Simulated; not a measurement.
Level of theory: DFT PBE, scalar-relativistic, plane waves, PAW. Settings: cutoff 420 eV, Γ-centred meshes spaced at most about 0.3 Å⁻¹, and about 0.25 Å⁻¹ or finer for metals (2π included), Gaussian smearing. No spin polarisation.

These are static total energies at zero pressure.

Compare these two cells of Y₃B₂, each relaxed at this level.

1. Space group R-3c (No. 167), trigonal, a = 6.486 Å, c = 18.594 Å. Y is surrounded by 4 B at 2.59–2.70 Å; B has 6 Y at 2.59–2.70 Å.

2. Space group P-62m (No. 189), hexagonal, a = 6.567 Å, c = 3.173 Å. Y is surrounded by 2 B at 2.59 Å; around B lie 2 B at 1.58–1.59 Å and 3 Y at 2.59 Å.

**Question.** Which form is favoured at zero pressure, and by what margin per atom?

**Answer.** Cell 1 is lower, by 244 meV/atom. Cell 1 has the anti-corundum type, space group R-3c (No. 167), 22.6 Å³/atom and no gap on its mesh; cell 2 has space group P-62m (No. 189), 23.7 Å³/atom and no gap. Counting B atoms around Y (those within 1.25 times the shortest such distance or 1.15 times the sum of covalent radii), cell 1 has Y 4 and cell 2 has Y 2. Cell 2 holds B–B chains (shortest 1.58 Å); in cell 1 the shortest B–B distance is 3.62 Å. The denser one is the lower, and pressure would at first widen the difference. Both come from invented guesses.

Cells relaxed within their symmetry can be saddle points.
